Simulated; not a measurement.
All numbers below come from DFT PBE, scalar-relativistic, plane waves, PAW. Settings: cutoff 420 eV, Γ-centred meshes spaced at most about 0.3 Å⁻¹, and about 0.25 Å⁻¹ or finer for metals (2π included), Gaussian smearing. No spin polarisation.

Temperature and zero-point effects are left out.

Two forms of Al5H were relaxed alike.

1.

Space group P4mm (No. 99). a = 4.101 Å, b = 4.101 Å, c = 6.105 Å, α = 90.00°, β = 90.00°, γ = 90.00°
| atom | site | symmetry | x | y | z |
| --- | --- | --- | --- | --- | --- |
| Al | 2c | 2mm. | 0.5000 | 0.0000 | 0.7084 |
| Al | 1a | 4mm | 0.0000 | 0.0000 | 0.4283 |
| Al | 2c | 2mm. | 0.5000 | 0.0000 | 0.1439 |
| H | 1b | 4mm | 0.5000 | 0.5000 | 0.1500 |

2.

Space group P-6m2 (No. 187). a = 2.854 Å, b = 2.854 Å, c = 12.290 Å, α = 90.00°, β = 90.00°, γ = 120.00°
```json
{"atom": "Al", "site": "2h", "symmetry": "3m.", "x": "0.3333", "y": "0.6667", "z": "0.8828"}
{"atom": "Al", "site": "2g", "symmetry": "3m.", "x": "0.0000", "y": "0.0000", "z": "0.6915"}
{"atom": "Al", "site": "1d", "symmetry": "-6m2", "x": "0.3333", "y": "0.6667", "z": "0.5000"}
{"atom": "H", "site": "1a", "symmetry": "-6m2", "x": "0.0000", "y": "0.0000", "z": "0.0000"}
```

**Question.** Which form is favoured at zero pressure, and by what margin per atom?

**Answer.** Cell 2 is lower, by 92 meV/atom. Cell 1 has space group P4mm (No. 99), 17.1 Å³/atom and no gap on its mesh; cell 2 has space group P-6m2 (No. 187), 14.4 Å³/atom and no gap. Counting Al atoms around H (those within 1.25 times the shortest such distance or 1.15 times the sum of covalent radii, 1.27 where that leaves under three; the shortest distance is added where it exceeds 1.18 times the sum of covalent radii), cell 1 has H 4 and cell 2 has H 6 from 2.2 Å. The denser one is the lower, and pressure would at first widen the difference. Even the lower one lies +0.16 eV/atom against the reference forms of the elements (uncorrected), so neither is stable at this level. Both come from invented guesses.

With hydrogen, zero-point motion can shift such differences by 10 meV/atom or more. Cells relaxed within their symmetry can be saddle points.
